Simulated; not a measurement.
Theory: DFT PBE, scalar-relativistic, plane waves, PAW. All cells share a 420 eV cutoff and Γ-centred k meshes spaced about 0.3 Å⁻¹ or finer (0.25 for metals, 2π included). Collinear spin where magnetic atoms keep a moment.

These are static total energies at zero pressure.

Compare these two cells of V2S5, each relaxed at this level.

A. (opposed moments up to 0.4 μB)

```yaml
crystal:
  lattice:
    - [6.37167, 0.00000, 0.00000]
    - [-3.18584, 5.51803, 0.00000]
    - [0.00000, 0.00000, 11.45527]
  atoms:
    - { symbol: V, position: [0.50000, 0.00000, 0.00000] }
    - { symbol: V, position: [0.00000, 0.50000, 0.00000] }
    - { symbol: V, position: [0.50000, 0.50000, 0.00000] }
    - { symbol: V, position: [0.00000, 0.00000, 0.00000] }
    - { symbol: S, position: [0.00000, 0.00000, 0.41671] }
    - { symbol: S, position: [0.00000, 0.00000, 0.58329] }
    - { symbol: S, position: [0.66650, 0.83325, 0.12806] }
    - { symbol: S, position: [0.16675, 0.83325, 0.12806] }
    - { symbol: S, position: [0.33350, 0.16675, 0.87194] }
    - { symbol: S, position: [0.83325, 0.66650, 0.87194] }
    - { symbol: S, position: [0.66667, 0.33333, 0.12817] }
    - { symbol: S, position: [0.83325, 0.16675, 0.87194] }
    - { symbol: S, position: [0.33333, 0.66667, 0.87183] }
    - { symbol: S, position: [0.16675, 0.33350, 0.12806] }
```

B. (no moments)

```yaml
crystal:
  lattice:
    - [6.39370, 0.00000, 0.00000]
    - [-3.19685, 5.53710, 0.00000]
    - [0.00000, 0.00000, 6.66734]
  atoms:
    - { symbol: V, position: [0.33333, 0.66667, 0.15670] }
    - { symbol: V, position: [0.66667, 0.33333, 0.15670] }
    - { symbol: S, position: [0.33333, 0.66667, 0.45995] }
    - { symbol: S, position: [0.66667, 0.33333, 0.45995] }
    - { symbol: S, position: [0.00000, 0.34982, 0.03890] }
    - { symbol: S, position: [0.65018, 0.65018, 0.03890] }
    - { symbol: S, position: [0.34982, 0.00000, 0.03890] }
```

Task: Which form is favoured at zero pressure, and by what margin per atom?

Result: A is lower, by 135 meV/atom. A has space group P-3m1 (No. 164), 28.8 Å³/atom and no gap on its mesh; B has space group P31m (No. 157), 33.7 Å³/atom and a gap of 1.55 eV. Counting S atoms around V (those within 1.25 times the shortest such distance or 1.15 times the sum of covalent radii; a plus sign parts nearer from farther groups), A has V 6 and B has V 1+3. A holds S–S pairs (shortest 1.91 Å); in B the shortest S–S distance is 3.49 Å. Their magnetic states differ too, which can make part of the margin. Both come from trial cells of a structure search.

No dispersion correction is applied, so the spacing and binding between layers, chains or molecules are poorly described (P-3m1, P31m), and this can change margins and order among such cells. Kohn–Sham gaps at this level usually fall short of measured ones. No Hubbard U is applied to the 3d shell of V. Trial moments fell under 0.15 μB along the way in P31m; another start might hold them. Cells relaxed within their symmetry can be saddle points.

Timing: 3 of the runs behind this (PBE cell relaxation; inputs of 7 to 14 atoms) took 33 s to 22 min of wall time each, on one thread of Intel Xeon Platinum 8259CL (Skylake/Cascade Lake). Launch command: `dft run input.yaml --threads 1 --pin off --max-ram 2560MiB --backend cpu --events-out ev --progress --plain --runs-dir out`. The hosts were shared, and the program was a development build.
